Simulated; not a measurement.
## CuO: from pressures at one cell to lattice constants

```xyz
2
Lattice="2.6368 0.0000 0.0000 0.0000 2.6368 0.0000 0.0000 0.0000 2.6368" Properties=species:S:1:pos:R:3 pbc="T T T"
Cu    0.0000    0.0000    0.0000
O     1.3184    1.3184    1.3184
```

The structure comes from a relaxation in the same program, started in the CsCl type, and has space group Pm-3m. Whether it is a known phase or the ground state wasn't checked.

All-electron LAPW, scalar-relativistic.

Numerical set-up: a Γ-centred 12×12×12 k mesh, Fermi–Dirac smearing of 0.08 eV, basis error target 0.25 meV/atom, no spin polarisation.

With PBE, a Birch–Murnaghan fit over five volumes gives V0 = 9.17 Å³/atom, B0 = 170.9 GPa and B0′ = 4.79. At the listed cell (9.17 Å³/atom) the functionals give these pressures:

```tsv
functional	P (GPa)
PBE	-0.02
LDA	-16.70
PBEsol	-9.44
r²SCAN	-7.85
```

Problem. Taking the stiffness at this cell, B = B0 + B0′P = 170.8 GPa, to hold for all functionals, estimate each one's zero-pressure volume for this shape.

Solution. Murnaghan's form from the cell, V0 = V (1 − B0′P/B)^(−1/B0′), gives PBEsol 8.73, r²SCAN 8.79 Å³/atom, against 9.17 for PBE; in length, PBEsol -1.6 %, r²SCAN -1.4 % from PBE. Each functional's own stiffness differs, by 20 to 30 % at times, and the shifts of volume are uncertain by as much. LDA lies too far from zero pressure for this estimate.

Cost: 8 timed runs behind this (inputs of 2 atoms) needed 15 to 22 s of wall time each (median 18 s), on one thread of Arm Neoverse V2. Launch command: `dft run input.yaml --threads 1 --pin off --max-ram 2048MiB --backend cpu --events-out ev --progress --plain --runs-dir out`. The hosts were shared, and the program was a development build.
